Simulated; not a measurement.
All numbers below come from DFT PBE, scalar-relativistic, plane waves, PAW. Cutoff 420 eV, Γ-centred meshes of about 0.25 Å⁻¹ or finer for metals and 0.3 Å⁻¹ for insulators (2π included), Gaussian smearing. These runs have no spin polarisation.

All energies are static (0 K, no zero-point motion).

Two relaxed structures of Ti2As2S:

A.

```yaml
crystal:
  lattice:
    - [3.55072, 0.00000, 0.00000]
    - [-1.77536, 3.07501, 0.00000]
    - [0.00000, 0.00000, 8.35929]
  atoms:
    - { symbol: Ti, position: [0.33333, 0.66667, 0.83097] }
    - { symbol: Ti, position: [0.66667, 0.33333, 0.16903] }
    - { symbol: As, position: [0.00000, 0.00000, 0.35555] }
    - { symbol: As, position: [0.00000, 0.00000, 0.64445] }
    - { symbol: S, position: [0.00000, 0.00000, 0.00000] }
```

B.

```yaml
crystal:
  lattice:
    - [1.71885, 0.99238, 8.40425]
    - [-1.71885, 0.99238, 8.40425]
    - [0.00000, -1.98476, 8.40425]
  atoms:
    - { symbol: Ti, position: [0.38878, 0.38878, 0.38878] }
    - { symbol: Ti, position: [0.61122, 0.61122, 0.61122] }
    - { symbol: As, position: [0.21007, 0.21007, 0.21007] }
    - { symbol: As, position: [0.78993, 0.78993, 0.78993] }
    - { symbol: S, position: [0.00000, 0.00000, 0.00000] }
```

**Question.** Which is lower in energy, and by how much?

**Answer.** They are level within the accuracy (1 meV/atom apart, with A the lower in these runs). A has space group P-3m1 (No. 164), 18.3 Å³/atom and no gap on its mesh; B has space group R-3m (No. 166), 17.2 Å³/atom and no gap. A holds As–As pairs (shortest 2.42 Å); in B the shortest As–As distance is 2.95 Å. In A, around Ti lie 3 S at 2.49 Å and 3 As at 2.58 Å; As has 1 As at 2.42 Å, 3 Ti at 2.58 Å and 1 S at 2.97 Å; S has 6 Ti at 2.49 Å and 2 As at 2.97 Å. In B, Ti has 3 S at 2.43 Å and 3 As at 2.62 Å; around As lie 3 Ti at 2.62 Å and 3 As at 2.95 Å; around S lie 6 Ti at 2.43 Å. Both come from trial cells of a structure search.

For metals, differences of a few meV/atom aren't resolved. Trial moments fell under 0.15 μB along the way in R-3m; another start might hold them. With atoms moved at random, A came back. B had no clear such test and can be a saddle point.

Wall-clock times, where recorded: PBE cell relaxation (3 runs, 5 atoms), 2.3 to 8.7 min each on one thread; PBE phonon run, 8.3 min on 3 threads. They ran on Intel Xeon at 2.5 GHz (Skylake/Cascade Lake). Launch command of the longest: `dft run input.yaml --threads 1 --pin off --max-ram 2560MiB --backend cpu --events-out ev --progress --plain --runs-dir out`. The times give a sense of scale, and aren't a controlled comparison. The hosts were shared with other jobs. The program was a development build.
